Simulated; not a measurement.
This input for EuMg in the CsCl-type structure was spoiled on purpose:

```yaml
crystal:
  lattice:
    - [4.0706115248, 0.0, 0.0]
    - [0.0, 4.0706115248, 4.0706115248]
    - [0.0, 0.0, 8.1412230496]
  atoms:
    - { symbol: Eu, position: [0.0, 0.0, 0.0], spin: 7.0 }
    - { symbol: Mg, position: [0.5, 0.5, 0.0] }
    - { symbol: Eu, position: [0.0, 0.0, 0.5], spin: -7.0 }
    - { symbol: Mg, position: [0.5, 0.5, 0.5] }
basis:
  ecutwfc: 420
  ecutrho_ratio: 4
kpoints:
  mp_grid: { grid: [8, 8, 4] }
hamiltonian:
  xc: pbe
  hubbard: { sites: [{ species: Eu, l: f, u_eff: 6.0 }] }
scf:
  max_iter: 100
output:
  forces: true
  stress: true
magnetization:
  spin_polarized: true
```

Launched as:
```sh
dft run input.yaml --threads 2 --pin off --max-ram 2662MiB --backend cpu --events-out ev --progress --plain --runs-dir out
```

Question: What is wrong with it?

Answer: No occupation method. Against the sound input: scf.occupations: {"method": "gaussian", "width": 0.05} → null (the cap on iterations is only a precaution).

What the program printed:

```
Error: YAML parse error: `scf.occupations.method` is required: fixed only where the cell keeps a band gap throughout the run, explicit beside scf.occupations.values (under evaluate: without them), else a smearing such as fermi_dirac (scf.occupations.width is optional; its entry in the input reference gives the default)
```

The input was refused before any iteration. Run time: 0.02 s on 2 threads of Arm Neoverse V1, on a shared host, peak memory 0.023 GiB. The run before the change (PBE+U (U_eff = 6 eV on Eu 4f), 420 eV, 8×8×4 mesh) gave:

| run | P (GPa) | gap on the mesh (eV) | cell moment (μB) | largest force component (eV/Å) |
| --- | --- | --- | --- | --- |
| sound | 0.0 | metal | 0.00 | 0.000 |

The two runs also differ in their start: the sound one had the moments 7.77, 0.00, -7.77, 0.00 μB typed, and went on from the state of an earlier run.

The structure was built from a prototype; whether the compound forms in it isn't claimed.

Of that run: The run wasn't fully tested for a lower electronic state.
